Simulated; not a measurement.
**LuAs: the crystal squeezed far**

An exercise on one series of results from a longer session: the logs are not shown, and one member is left open.

Program: an electronic-structure code. Level of theory: DFT PBE, with the methods named in each step. These are calculated values, not measurements.

1 further run of the same task is left out (set aside as unsound or not needed).

### The system as given

It takes space group Pm-3m (No. 221, cubic). The conventional cell has a = 3.259 Å, b = 3.259 Å, c = 3.259 Å, α = 90.00°, β = 90.00°, γ = 90.00°. Lu (site symmetry m-3m) is surrounded by 8 As at 2.82 Å. As (site symmetry m-3m) has 8 Lu at 2.82 Å as nearest neighbours.

Structure file:

```cif
data_structure
_symmetry_space_group_name_H-M 'P 1'
_symmetry_Int_Tables_number 1
_cell_length_a 3.2586
_cell_length_b 3.2586
_cell_length_c 3.2586
_cell_angle_alpha 90.000
_cell_angle_beta 90.000
_cell_angle_gamma 90.000
_cell_volume 34.60
loop_
_atom_site_label
_atom_site_type_symbol
_atom_site_fract_x
_atom_site_fract_y
_atom_site_fract_z
_atom_site_occupancy
Lu1 Lu 0.00000 0.00000 0.00000 1
As1 As 0.50000 0.50000 0.50000 1
```

Whether this phase is the stable one at these pressures isn't tested.

Atoms are numbered in the order of the input: Lu1, As2.

Set-up of the first run:

The input, input.yaml:

```yaml
crystal:
  lattice:
    - [3.2585894732, 0.0, 0.0]
    - [0.0, 3.2585894732, 0.0]
    - [0.0, 0.0, 3.2585894732]
  atoms:
    - { symbol: Lu, position: [0.0, 0.0, 0.0] }
    - { symbol: As, position: [0.5, 0.5, 0.5] }
kpoints:
  mp_grid: { grid: [12, 12, 12] }
scf:
  occupations: { method: fermi_dirac, width: 0.1 }
hamiltonian:
  xc: pbe
  pseudopotentials: { kind: paw }
output:
  forces: true
  stress: true
relax:
  f_tol: 0.005
  max_steps: 40
  cell: {}
```

Run with:

```sh
> dft run input.yaml --threads 1 --pin off --max-ram 2048MiB --backend cpu --events-out ev --progress --plain --runs-dir out
```

Steps of the session up to this table: Cell relaxed at zero pressure, PAW; More of the same log: cell relaxed at zero pressure; Volume scaled by 1, PAW; Volume scaled by 0.95, PAW; Volume scaled by 0.95, PAW (cutoff 250 eV); Volume scaled by 0.85, PAW; Volume scaled by 0.85, PAW (level accurate); Volume scaled by 0.75, PAW; Volume scaled by 0.65, PAW; Volume scaled by 0.55, PAW; Volume scaled by 0.45, PAW; Volume scaled by 0.4, PAW; Volume scaled by 0.4, PAW (source dft).

One table of the session follows, with a row left open; its other results are not shown here.

```
              method  volume over the first  volume (Å³/atom)  pressure (GPa)
                 PAW                      1            21.640            0.00
                 PAW                   0.95                 ?               ?
                 PAW                   0.85            18.394           18.10
                 PAW                   0.75            16.230           41.05
                 PAW                   0.65            14.066           81.24
                 PAW                   0.55            11.902          154.93
                 PAW                   0.45             9.738          308.50
                 PAW                    0.4             8.656          450.03
 PAW (cutoff 250 eV)                   0.95            20.558            5.92
PAW (level accurate)                   0.85            18.394           18.15
 PAW (source dft)                    0.4             8.656          450.95
```

Q: Estimate the row for PAW, 0.95 from the others.

The run gave: volume (Å³/atom): 20.558; pressure (GPa): 4.57.

Limits of these values: Warnings in the runs' records: cutoff below recommended.

Time and hardware: 12 timed runs behind this (inputs of 2 atoms) needed 3 to 39 s of wall time each (median 6.8 s), on one thread of Arm Neoverse V1. The hosts were shared, and the program was a development build.
